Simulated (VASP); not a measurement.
# CdTe: relaxed cell and band gap, by functional

CdTe, F-43m (no. 216), 2 atoms in the cell.

| Functional | Volume (Å³/atom) | Change from the starting volume (fraction) | Gap, path and mesh (eV) | Time (s) |
|---|---|---|---|---|
| B3LYP | 37.34 | 0.134 | 1.51 | 1560 |
| B1WC (libxc) | 34.12 | 0.036 | 1.54 | 1671 |

Limits: Spin-orbit coupling is left out, and with elements this heavy it changes the gap; unscreened exchange converges slowly with the k mesh, and this mesh is modest.

## Input of the first row

INCAR.step1:
```
SYSTEM = CdTe
  ALGO = Normal
  EDIFF = 1E-5
  ENCUT = 550
  GGA = PE
  GGA_COMPAT = .FALSE.
  ISIF = 2
  ISMEAR = 0
  KPAR = 4
  LASPH = .TRUE.
  LCHARG = .FALSE.
  LREAL = .FALSE.
  LWAVE = .TRUE.
  NELM = 150
  PREC = Accurate
  SIGMA = 0.02
```

INCAR.step2:
```
SYSTEM = CdTe
  AEXX = 0.2
  AGGAC = 0.81
  AGGAX = 0.72
  ALDAC = 0.19
  ALGO = Normal
  EDIFF = 1E-7
  EDIFFG = -0.005
  ENCUT = 550
  GGA = B3
  GGA_COMPAT = .FALSE.
  IBRION = 2
  ISIF = 3
  ISMEAR = 0
  ISTART = 1
  KPAR = 4
  LASPH = .TRUE.
  LCHARG = .FALSE.
  LHFCALC = .TRUE.
  LREAL = .FALSE.
  LWAVE = .FALSE.
  NELM = 150
  NSW = 60
  PREC = Accurate
  PRECFOCK = Normal
  SIGMA = 0.02
```

INCAR.step3, as INCAR.step2 but for:
```
- ISTART = 1
- NSW = 60
+ NSW = 40
```

INCAR.step4, as INCAR.step3 but for:
```
- EDIFFG = -0.005
- IBRION = 2
- ISIF = 3
- NSW = 40
+ HFRCUT = -1
+ ISIF = 2
+ NBANDS = 16
```

KPOINTS:
```
k-points
0
Gamma
  4 4 4
```

KPOINTS_OPT:
```
path GXWKGLUWLK,UX
3
line-mode
reciprocal
 0.0000000000  0.0000000000  0.0000000000  G
 0.5000000000  0.0000000000  0.5000000000  X

 0.5000000000  0.0000000000  0.5000000000  X
 0.5000000000  0.2500000000  0.7500000000  W

 0.5000000000  0.2500000000  0.7500000000  W
 0.3750000000  0.3750000000  0.7500000000  K

 0.3750000000  0.3750000000  0.7500000000  K
 0.0000000000  0.0000000000  0.0000000000  G

 0.0000000000  0.0000000000  0.0000000000  G
 0.5000000000  0.5000000000  0.5000000000  L

 0.5000000000  0.5000000000  0.5000000000  L
 0.6250000000  0.2500000000  0.6250000000  U

 0.6250000000  0.2500000000  0.6250000000  U
 0.5000000000  0.2500000000  0.7500000000  W

 0.5000000000  0.2500000000  0.7500000000  W
 0.5000000000  0.5000000000  0.5000000000  L

 0.5000000000  0.5000000000  0.5000000000  L
 0.3750000000  0.3750000000  0.7500000000  K

 0.6250000000  0.2500000000  0.6250000000  U
 0.5000000000  0.0000000000  0.5000000000  X
```

POSCAR.step1:
```
CdTe
1.0
    0.0000000000      3.2050000000      3.2050000000
    3.2050000000      0.0000000000      3.2050000000
    3.2050000000      3.2050000000      0.0000000000
Te Cd
1 1
Direct
    0.7500000000      0.7500000000      0.7500000000
    0.0000000000      0.0000000000      0.0000000000
```

Commands (each step's output is kept before the next begins):
```
cat potpaw_PBE.64/Te/POTCAR potpaw_PBE.64/Cd/POTCAR > POTCAR
cp INCAR.step1 INCAR
cp POSCAR.step1 POSCAR
mpirun -np 4 vasp_std > vasp.out
cp INCAR.step2 INCAR
mpirun -np 4 vasp_std > vasp.out
cp CONTCAR POSCAR
rm WAVECAR CHG
cp INCAR.step3 INCAR
mpirun -np 4 vasp_std > vasp.out
cp CONTCAR POSCAR
rm WAVECAR CHG
cp INCAR.step4 INCAR
mpirun -np 4 vasp_std > vasp.out
```

Changes of the last row against the first:
```
(steps 2 and 3 and 4)
- GGA = B3
- AEXX = 0.2
- AGGAX = 0.72
- AGGAC = 0.81
- ALDAC = 0.19
+ GGA = LIBXC
+ LIBXC1 = HYB_GGA_XC_B1WC
+ AEXX = 0.16
```

VASP 6.6.1 took 1560 s on 4 cores (Intel Xeon Platinum 8259CL @ 2.50GHz (Skylake/Cascade Lake)), a shared host.
